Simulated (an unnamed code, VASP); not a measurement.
## Two plane-wave programs on HgSe

```xyz
2
Lattice="3.6373 0.0000 0.0000 0.0000 3.6373 0.0000 0.0000 0.0000 3.6373" Properties=species:S:1:pos:R:3 pbc="T T T"
Hg    0.0000    0.0000    0.0000
Se    1.8187    1.8187    1.8187
```

Measurements of this composition are mostly on another form, of space group No. 216.

Alike in both runs: task single point; functional PBEsol; k mesh 6 × 6 × 6; occupations gaussian, width 0.05 eV; no spin polarisation.

|  | VASP | unnamed code |
| --- | --- | --- |
| version | VASP 6.6.1 | unnamed code |
| potentials or method | VASP PAW PBE potentials, release 64 (Hg, Se) | scalar-relativistic, plane waves, PAW |
| plane-wave cutoff (eV) | 520 | 420 |
| valence electrons in the cell | 18 | 36 |

```csv
,VASP,unnamed code,unnamed code less VASP
gap on the k mesh at the Fermi level (eV),none,none,-
pressure (GPa),-5.1,-5.3,-0.18
```

A gap of «none» marks a metal or a gap that the smearing closes. The two sets of potentials don't hold the same shells in valence.

Caveats: the PAW data sets were made with another functional, which shifts forces and pressure a little (VASP). Spin-orbit coupling is left out, which matters for the levels of Hg.

Time and hardware:

- unnamed code: 2.7 s of wall time on 1 thread (processor not recorded), started by `dft run input.yaml --threads 1 --pin off --max-ram 1228MiB --backend cpu --events-out ev --progress --plain --runs-dir out`.

Each run was timed once on a host shared with other jobs, which can slow it. A run may also have computed things that aren't shown. The unnamed code was a development build. These times show the scale of the cost.
